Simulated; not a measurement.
Run, CsLuZnSe₃

input.yaml

```yaml
crystal:
  lattice:
    - [4.180584, 0.0, 0.0]
    - [2.090292, -7.921379, 0.0]
    - [0.0, 0.0, -10.980148]
  atoms:
    - { symbol: Cs, position: [0.74838, 0.50324, 0.25] }
    - { symbol: Cs, position: [0.25162, 0.49676, 0.75] }
    - { symbol: Lu, position: [0.0, 0.0, 0.5] }
    - { symbol: Lu, position: [0.0, 0.0, 0.0] }
    - { symbol: Zn, position: [0.45883, 0.08234, 0.25] }
    - { symbol: Zn, position: [0.54117, 0.91766, 0.75] }
    - { symbol: Se, position: [0.37814, 0.24372, 0.4571] }
    - { symbol: Se, position: [0.62186, 0.75628, 0.9571] }
    - { symbol: Se, position: [0.62186, 0.75628, 0.5429] }
    - { symbol: Se, position: [0.37814, 0.24372, 0.0429] }
    - { symbol: Se, position: [0.0632, 0.8736, 0.25] }
    - { symbol: Se, position: [0.9368, 0.1264, 0.75] }
  symmetry: { tolerance: 0.0003 }
kpoints:
  mp_grid: { grid: [6, 6, 3], shift: [0, 0, 0] }
  band_path:
    path:
      - [0.0, 0.0, 0.0]
      - [0.0, -0.5, 0.0]
      - [0.46518372, -0.26740814, 0.0]
      - [0.53481628, 0.26740814, 0.0]
      - [0.0, 0.0, 0.0]
      - [0.0, 0.0, -0.5]
      - [0.53481628, 0.26740814, -0.5]
      - [0.46518372, -0.26740814, -0.5]
      - [0.0, -0.5, -0.5]
      - [0.0, -0.5, 0.0]
      - [0.0, 0.0, 0.0]
    npoints: 6
magnetization:
  spin_polarized: false
scf:
  occupations: { method: methfessel_paxton, width: 0.0176 }
  lower_state_search: "off"
  max_iter: 200
hamiltonian:
  pseudopotentials: { kind: paw }
  xc: pbesol
basis:
  ecutwfc: 420
  fft_grid_basis: typed
output:
  forces: true
  stress: true
  eigenvalues: true
  bader: true
  populations: true
  elf: true
  write_potential: true
  volumetric_format: npy
  dos:
    e_range: [-12, 8]
    de: 0.05
    projected: { site_lists: { Cs: [Cs], Lu: [Lu], Se: [Se], Zn: [Zn] } }
checkpoint:
  read: saved_state
```

The run starts from an earlier solution of this cell. 

Output (shortened):

```
Lu: projections on atomic orbitals take those of the free atom [Kr 4d10] 4f14 5s2 5p6 5d1 6s2, of charge +0.00 (hamiltonian.pseudopotentials.projection_atoms); the dataset's partial waves leave at most 5.1e-5 of an orbital's norm unspanned inside its sphere
Pseudopotentials: kind: paw
Pseudopotential: Cs, paw, valence charge 9, recommended cutoff 420 eV (normal), Cs.paw
Pseudopotential: Lu, paw, valence charge 25, recommended cutoff 420 eV (normal), Lu.paw
Pseudopotential: Zn, paw, valence charge 12, recommended cutoff 420 eV (normal), Zn.paw
Pseudopotential: Se, paw, valence charge 16, recommended cutoff 420 eV (normal), Se.paw
Functional definition: PBEsol
  exchange = pbesol_x
  correlation = pbesol_c
Crystal: 12 atoms, lattice volume = 363.618 Å³
Basis set: ecut = 420 eV, 7057 PW (Γ), exchange–correlation on 60×120×150 points (8 copies of the dense FFT grid, shifted against one another)
Bands: 113, of which v1, the nominal top of the filled ones, is band 94 counted from 1 (93 counted from 0)
Symmetry: 8 space group operations
Space group: Cmcm (ITA 63), of the structure as read, at distance tolerance 2.1e-3 Å
k-points: 26 of 108
Initial density: read from a saved state, or passed on in memory by an earlier SCF of this step, an earlier step, the calling program or the single point that the run made first
Functional: x = pbesol(κ = 0.804, μ = 0.1235), c = pbesol(β = 0.046)
SCF iter   1: F=—  Δρ=6.33e-4  dr2=2.63e-3
SCF iter   2: F=—  S|Δr|=    0.00e0  Δρ=3.51e-4  dr2=6.95e-4
SCF iter   3: F=—  S|Δr|=    0.00e0  Δρ=1.52e-4  dr2=1.03e-4
SCF iter   4: F=—  S|Δr|=    0.00e0  Δρ=8.40e-5  dr2=3.09e-5
SCF iter   5: F=—  S|Δr|=    0.00e0  Δρ=2.13e-5  dr2=2.76e-6
SCF iter   6: F=—  S|Δr|=    0.00e0  Δρ=9.55e-6  dr2=5.18e-7
SCF iter   7: F=—  S|Δr|=    0.00e0  Δρ=4.41e-6  dr2=1.39e-7
SCF iter   8: F=-79517.2881 eV  S|Δr|=    0.00e0  Δρ=3.25e-6  dr2=3.03e-8
Free energy (F): -79517.2881 eV
Harris-Foulkes:  -79517.2881 eV  (|F-HF|=4.03e-8)
Internal energy: -79517.2881 eV  (E = F + TS)
E sigma→0 (E₀):  -79517.2881 eV
Fermi energy:    7.6113 eV
--- Per-component energies (eV) ---
  E_band       = -2696.7264
  E_kinetic    = 2085.6019
  E_local      = -41393.6623  (includes V_loc(G=0)·N_el)
  E_nonlocal   = -1098.7826
  E_hartree    = 18998.5538
  E_xc         = -1667.0107
  E_vxc        = -1457.3565  (∫ρ·V_xc dr)
  E_paw        = -39266.9948  (= ΣΔE_a)
  E_vpaw       = 1170.3615  (= ΣTr[D̂ρ^β])
  E_aug_tail   = -0.0043  (compensation charges beyond the density's cutoff)
  E_ewald      = -17185.3072
  E_core_change = 10.3181  (= ΣΔE_core)
  E_smearing   =  0.0000  (= −TS)
--- Forces (eV/Å), atoms counted from 1 ---
  atom   1  Cs     0.0000    -0.0174     0.0000
  atom   2  Cs     0.0000     0.0174     0.0000
  atom   3  Lu     0.0000     0.0000     0.0000
  atom   4  Lu     0.0000     0.0000     0.0000
  atom   5  Zn     0.0000     0.0417     0.0000
  atom   6  Zn     0.0000    -0.0417     0.0000
  atom   7  Se     0.0000     0.9132     0.8737
  atom   8  Se     0.0000    -0.9132     0.8737
  atom   9  Se     0.0000    -0.9132    -0.8737
  atom  10  Se     0.0000     0.9132    -0.8737
  atom  11  Se     0.0000    -1.2108     0.0000
  atom  12  Se     0.0000     1.2108     0.0000
--- Stress (GPa, compression-positive) ---
       -4.0364       0.0000       0.0000
        0.0000      -4.1938       0.0000
        0.0000       0.0000      -5.4323
  P = ⅓ Tr σ = -4.5541 GPa (-45.541 kbar)
--- Löwdin populations: 12 sites ---
  site symbol       q [e]
     0     Cs      8.2596
     1     Cs      8.2596
     2     Lu     24.4808
     3     Lu     24.4808
     4     Zn     10.7978
     5     Zn     10.7978
     6     Se     16.6832
     7     Se     16.6832
     8     Se     16.6832
     9     Se     16.6832
    10     Se     16.7088
    11     Se     16.7088
  spilling = 0.0041 (of n_electrons = 188.0000)
--- Bader charges: 12 sites ---
  site symbol  charge [e]  shift [e]
     0     Cs      0.7813     0.0000
     1     Cs      0.7813     0.0000
     2     Lu      1.8333     0.0001
     3     Lu      1.8333     0.0001
     4     Zn      0.5958     0.0025
     5     Zn      0.5958     0.0025
     6     Se     -1.0895     0.0007
     7     Se     -1.0895     0.0007
     8     Se     -1.0896     0.0007
     9     Se     -1.0895     0.0007
    10     Se     -1.0313     0.0012
    11     Se     -1.0313     0.0012
```

Origin: a known structure type with other elements, at an estimated volume, so it need not be a known compound.

Time and hardware: the run behind this (12 atoms in its input) took 2.6 min (wall time) on one thread (processor not recorded). The program was a development build.
